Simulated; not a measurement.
## An added Al started as a split pair with an O atom in α-quartz SiO2, 73 atoms, charge +2

Level of theory: DFT, PBEsol, PAW, plane waves.

Command:

```sh
dft run in.yaml --threads 8 --pin off --max-ram 118750MiB --runs-dir r --events-out ev --progress --plain --backend cuda --devices 0, --max-vram 170GiB
```

The input less its lattice and atoms (starting moments on atoms near the defect: 1 μB in all):

```yaml
crystal:
  symmetry: { detect: false }
kpoints:
  mp_grid: { grid: [1, 1, 1], shift: [0.25, 0.25, 0.25] }
hamiltonian:
  xc: pbesol
total_charge: 2
magnetization:
  spin_polarized: true
scf:
  occupations: { method: fermi_dirac, width: 0.01 }
relax:
  f_tol: 0.03
  max_steps: 80
  escape_saddle: false
  adjacent_minimum: "off"
output:
  forces: true
  eigenvalues: true
  populations: true
  charged_corrections: { epsilon: 4.5 }
```

Start:

```xyz
73
Lattice="9.9016 0.0000 0.0000 -4.9508 8.5751 0.0000 0.0000 0.0000 10.8859" Properties=species:S:1:pos:R:3 pbc="T T T"
Si    2.3118    0.0080    1.8237
Si   -2.6046    8.5707    7.2507
Si   -0.0983    4.2470    1.8117
Si   -0.1468    4.2766    7.2675
Si    7.2847    0.0063    1.8496
Si    2.2972    8.5552    7.2525
Si    4.8485    4.2806    1.7979
Si    4.8134    4.2819    7.2747
Si   -1.1437    2.0420    3.6099
Si   -1.1393    2.0058    9.0516
Si    6.2332    6.3246    3.6106
Si    6.2329    6.3233    9.0569
Si    3.7797    2.0396    3.6160
Si    3.7868    2.0053    9.0577
Si    1.2884    6.3174    3.6167
Si    1.3215    6.3052    9.0655
Si    1.3167    2.2586    0.0061
Si    1.3111    2.2746    5.4136
Si   -1.1851    6.5554   10.8701
Si   -1.1901    6.5066    5.4345
Si    6.2775    2.2572    0.0102
Si    6.2205    2.2501    5.4107
Si    3.7671    6.5569   10.8733
Si    3.7676    6.5465    5.4647
O     1.4082    1.1630    1.1815
O     1.3925    1.1290    6.6073
O    -1.0968    5.4074    1.1680
O    -1.0801    5.4151    6.5835
O     6.3578    1.1363    1.1927
O     6.3455    1.0997    6.6373
O     3.8753    5.4112    1.1726
O     3.8483    5.4399    6.6290
O     3.2401    0.6093    2.9870
O     3.2969    0.6059    8.4132
O     0.7869    4.9243    2.9356
O     0.7653    4.9194    8.3927
O     8.2265    0.6222    2.9809
O     8.2370    0.6021    8.4107
O     5.7433    4.8910    2.9919
O     5.7235    4.9182    8.4148
O     2.0251    1.7597    4.7862
O     2.7715    2.5141   10.2361
O     0.2868    6.8273    4.7775
O     0.2576    6.7993   10.2288
O     7.6532    2.4798    4.7987
O     7.7193    2.5374   10.2156
O     5.2860    6.7846    4.7711
O     5.2713    6.8170   10.2546
O     0.2926    1.8138    4.2742
O     0.3176    1.7516    9.7148
O    -2.2287    6.0611    4.2934
O    -2.1884    6.0360    9.7262
O     5.2428    1.7244    4.2903
O     5.2304    1.7865    9.7310
O     2.7713    6.0686    4.2818
O     2.7684    6.0541    9.7136
O    -1.1064    3.1211    2.4453
O    -1.0873    3.1289    7.8871
O    -3.5692    7.4106    2.4402
O    -3.5530    7.4435    7.9041
O     3.8575    3.1585    2.4438
O     3.8974    3.1599    7.9256
O     1.3921    7.4673    2.4752
O     1.3765    7.3978    7.9282
O     0.8237    3.6361    0.6498
O     0.7990    3.6633    6.0574
O    -1.6735    7.9884    0.6498
O    -1.7127    7.9369    6.1038
O     5.6936    3.6483    0.6548
O     5.7654    3.6883    6.1141
O     3.2465    7.9419    0.6356
O     3.2599    7.9130    6.0990
Al    3.5059    3.2703    4.7801
```

Steps:

| step | energy less the first (eV) | largest force component (eV/Å) |
| --- | --- | --- |
| start | 0.000 | 71.842 |
| 1 | -19.805 | 22.002 |
| 2 | -25.674 | 10.786 |
| 3 | -28.555 | 3.574 |
| 4 | -29.819 | 2.549 |
| 5 | -30.461 | 1.801 |
| 6 | -30.831 | 1.436 |
| 7 | -31.118 | 0.777 |
| 8 | -31.320 | 0.352 |
| 9 | -31.483 | 0.283 |
| 10 | -31.495 | 0.334 |
| 11 | -31.535 | 0.116 |
| 12 | -31.545 | 0.054 |
| 13 | -31.546 | 0.067 |
| 14 | -31.547 | 0.019 |

End:

```xyz
73
Lattice="9.9016 0.0000 0.0000 -4.9508 8.5751 0.0000 0.0000 0.0000 10.8859" Properties=species:S:1:pos:R:3 pbc="T T T"
Si   -2.6483    8.4269    1.7429
Si   -2.6288    8.5300    7.4196
Si   -0.0659    4.2551    1.8634
Si    0.0260    4.2930    7.1687
Si    7.3278    0.0238    1.7067
Si    7.3016    0.0744    7.3905
Si    4.7508    4.1792    1.7993
Si    4.7478    4.2402    7.2263
Si    8.6695    1.9656    3.6441
Si   -1.0672    2.1200    9.0578
Si    6.1505    6.2199    3.5810
Si    6.2676    6.2273    9.1561
Si    3.8103    1.7918    3.5325
Si    3.8331    2.0268    9.0812
Si    1.0984    6.5087    3.5484
Si    1.3845    6.2823    9.0750
Si    1.4015    2.2606    0.0571
Si    1.2432    2.0341    5.4910
Si   -1.1478    6.4281   10.8586
Si   -1.2902    6.5646    5.3988
Si    6.3595    2.3834   10.7765
Si    6.2143    2.2201    5.4399
Si    3.8085    6.4478    0.0632
Si    3.7438    6.7105    5.4866
O     1.4129    1.0711    1.1641
O     1.3710    1.1250    6.7807
O    -1.0316    5.3665    1.2032
O    -0.8804    5.3823    6.4302
O     6.4927    1.1986    0.9938
O     6.3626    1.1525    6.6445
O     3.7349    5.3080    1.2264
O     3.6914    5.2739    6.3756
O     3.2443    0.4049    2.9667
O     3.3583    0.6048    8.4668
O     0.8074    4.9659    3.0920
O     0.9685    4.9043    8.3093
O     8.1597    0.5880    2.9815
O     8.2121    0.7134    8.5547
O     5.6086    4.7994    3.0350
O     5.6552    4.9792    8.3114
O     2.6732    2.3395    4.6895
O     2.8727    2.4853   10.2996
O     0.0104    7.0697    4.5732
O     0.3206    6.6687   10.2233
O     7.6294    2.5379    4.7367
O     7.7952    2.7810   10.1193
O     5.0956    6.8523    4.6688
O     5.3261    6.5876   10.4115
O     0.1419    1.5939    4.4424
O     0.3632    1.8732    9.7588
O    -2.3631    5.9612    4.3589
O    -2.1413    5.8785    9.6868
O     5.1881    1.6102    4.3324
O     5.3599    1.8911    9.5930
O     2.4492    6.2205    4.5246
O     2.8494    6.0318    9.7064
O    -0.9612    3.0877    2.5224
O    -0.8494    3.0638    7.7252
O    -3.6098    7.2851    2.3746
O    -3.6140    7.4778    8.1256
O     3.8848    2.9133    2.3738
O     3.7596    3.1456    7.8782
O     1.3510    7.4842    2.3184
O     1.4254    7.4565    7.9549
O     0.9625    3.6479    0.7798
O     1.0939    3.6670    5.9539
O    -1.7074    7.8267    0.5710
O    -1.8374    7.8566    6.1842
O     5.7561    3.6935    0.6275
O     5.6475    3.6144    6.0442
O     3.3665    7.8840    0.6600
O     3.4011    8.0301    6.2887
Al    2.6170    4.3104    4.8738
```

The calculation finished and met its thresholds.

Time: 13 s of wall time on one NVIDIA GB200 with 8 processor threads, on a host shared with other runs; peak host memory 1.9 GiB.

Problem. How much energy did the relaxation gain, and which atom moved most?

Solution. 31.55 eV in 14 steps, from a start with small random displacements (neighbours that lie too close to an added atom are first pushed off); atom 73 (Al) moved 1.37 Å, the median atom 0.17 Å (drift of the whole cell removed).

The moment started at 1 μB and ended at 1.0 μB; no other spin state is shown. The one k point has no symmetry partners, which can distort the end along one axis.
